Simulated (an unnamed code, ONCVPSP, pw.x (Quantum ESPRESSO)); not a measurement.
**Zr (Z = 40): does the ONCV potential hold in the solid?**

| Quantity | Value |
| --- | --- |
| Element | zirconium (Zr) |
| Generator | ONCVPSP 4.0.1.1 (patched build) |
| Type | optimised norm-conserving Vanderbilt (ONCV) |
| Functional | PBE |
| Relativity | scalar-relativistic |
| Frozen core | [Kr] |
| Valence charge | 4 |
| Reference configuration | 4d2 5s2 |
| Partial waves | 5s: rc 3.15 bohr, ncon 4, nbas 9, qcut 1.7 1/bohr, 3 projectors, debl 1 Ha; p scattering state at 0.22 Ha: rc 3.35 bohr, ncon 3, nbas 7, qcut 2.9 1/bohr, 2 projectors, debl 3.5 Ha; 4d: rc 2.25 bohr, ncon 3, nbas 8, qcut 6.8 1/bohr, 3 projectors, debl 3.1 Ha |
| Local potential | polynomial inside 1.75 bohr (lpopt 5, dvloc0 -1 Ha) |
| Core correction | none |

In the p channel the program set the typed energies aside and used 0.050, 3.550 Ha.

Crystal test: fcc Zr in pw.x 7.5, no spin, 13³ k-points, Fermi–Dirac smearing 0.01 Ry, cutoffs 50/200 Ry. The reference is all-electron LAPW (unnamed code) with the same functional, mesh and smearing; V0 and B0 come from Birch–Murnaghan fits to the pressures at five volumes. Errors are pseudo minus all-electron; Δ is the rms difference of the E(V) curves that follow from these fits, minima aligned, over ±6 % about the mean V0. Mesh and smearing are coarse, so the numbers serve the comparison and aren't converged zero-temperature values; the lattice is a test structure that the element need not adopt.

All-electron: a0 = 4.534 Å (V0 = 23.31 Å³/atom), B0 = 89.0 GPa.

Problem. How far does the potential miss the all-electron equation of state?

Solution. mean pressure error (GPa): -0.80; a0 (Å): 4.521; a0 error (%): -0.30; B0 error (%): -4.9; Δ (meV/atom): 4.1. The largest radius (3.35 bohr) exceeds half the bond length (3.03 bohr), so the spheres overlap, which is one possible source of error among others. The generator flags a localised state at positive energy (s at 11 eV).

```csv
V (Å³/atom),P all-electron (GPa),P pseudo (GPa)
22.068,5.32,4.15
22.648,2.68,1.73
23.229,0.31,-0.46
23.810,-1.83,-2.44
24.390,-3.75,-4.23
```

Problem. At the middle volume, how do free energy and pressure move when the wave cutoff is lowered (ecutrho kept at four times it)?

Solution.

```csv
cutoff (Ry),shift of F (meV/atom),shift of P (GPa)
22,+222.8,-5.54
30,+25.2,-0.78
40,+5.5,-0.12
```

The run at the middle volume (84 k-points, 9 iterations) took about 7.7 s on one core of a shared host (AMD EPYC 9R45 96-Core Processor, 96 threads, 376 GiB, load 74).
